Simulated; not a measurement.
The system is HfGe.

```
CELL_PARAMETERS angstrom
3.59577 0.00000 0.00000
0.00000 3.59577 0.00000
0.00000 0.00000 3.59577
ATOMIC_POSITIONS crystal
Hf 0.00000 0.00000 0.00000
Ge 0.50000 0.50000 0.50000
```

The cell was built by a generator and needn't be a form met in nature.

| Item | Value |
| --- | --- |
| Program | unnamed code |
| Task | relaxation of cell and atoms |
| Functional | PBEsol0 |
| Potentials or basis | built-in PAW |
| Cutoff | 420 eV (not typed: the program's choice for these potentials) |
| k mesh | 4 × 4 × 4 |
| Occupations | fermi-dirac, width 0.05 eV |
| Spin | no spin polarisation |

At the start: volume 23.25 Å³/atom.

Problem. Where does the relaxation end?

Solution. It ends after 6 steps and the volume is 18.48 Å³/atom (-20.5 %); space group Pm-3m (No. 221, to 0.05 Å).

Step by step:
| step | energy change (eV) | largest force (eV/Å) | volume (Å³) |
| --- | --- | --- | --- |
| 1 | 0.0000 | 0.0000 | 46.49 |
| 2 | -0.5967 | 0.0000 | 40.02 |
| 3 | -0.6703 | 0.0000 | 35.61 |
| 4 | -0.6880 | 0.0000 | 37.02 |
| 5 | -0.6881 | 0.0000 | 36.96 |
| 6 | -0.6854 | 0.0000 | 36.96 |

Final structure:
```
CELL_PARAMETERS angstrom
3.33109 0.00000 0.00000
0.00000 3.33109 0.00000
0.00000 0.00000 3.33109
ATOMIC_POSITIONS crystal
Hf 0.00000 0.00000 0.00000
Ge 0.50000 0.50000 0.50000
```

Caveat: the k mesh is coarse (spacing up to 0.44 Å⁻¹), so the values aren't converged, least of all with exact exchange; the volume moved by over 15 %; the plane-wave basis is chosen anew once the cell has moved, so the energies of steps on either side of that aren't comparable; the PAW data sets come from PBE, with cores solved anew for the run's functional, which leaves a small shift of forces and pressure.

Run time: the PBEsol0 cell relaxation behind this (2 atoms in its input) took 75 s on one NVIDIA H100 GPU, with 2 threads of AMD EPYC 7R13 (Zen 3). The host was shared with other jobs. The program was a development build.
